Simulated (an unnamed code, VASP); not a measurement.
## MgSe: VASP beside the unnamed code

```
CELL_PARAMETERS angstrom
0.00000 2.97354 2.97354
3.13500 0.00000 2.97354
3.13500 2.97354 0.00000
ATOMIC_POSITIONS crystal
Mg 0.00000 0.00000 0.00000
Se 0.25000 0.25000 0.25000
```

Change from the starting cell: uniaxial_x strain +5.4%.

Alike in both runs: task single point; functional HSE06; k mesh 6 × 6 × 6; no spin polarisation.

```csv
,VASP,unnamed code
version,VASP 6.6.1,unnamed code
potentials or method,"VASP PAW PBE potentials, release 64 (Mg, Se)","plane waves, PAW"
plane-wave cutoff (eV),520,420
occupations,"gaussian, width 0.01 eV",fixed
valence electrons in the cell,8,26
```

The unnamed code gave:

```
gap on the k mesh at the Fermi level (eV)       : 3.31
pressure (GPa)                                  : -2.3
largest component of the traceless stress (GPa) : 0.89
```

Task: Which values does VASP return?

Result: gap on the k mesh at the Fermi level (eV): 3.29; pressure (GPa): -2.4; largest component of the traceless stress (GPa): 0.91.

The two sets of potentials don't hold the same shells in valence. The unnamed code warned: «stress_exchange_threshold_loose».

Caveats: the PAW data sets were made with another functional, which shifts forces and pressure a little (VASP).
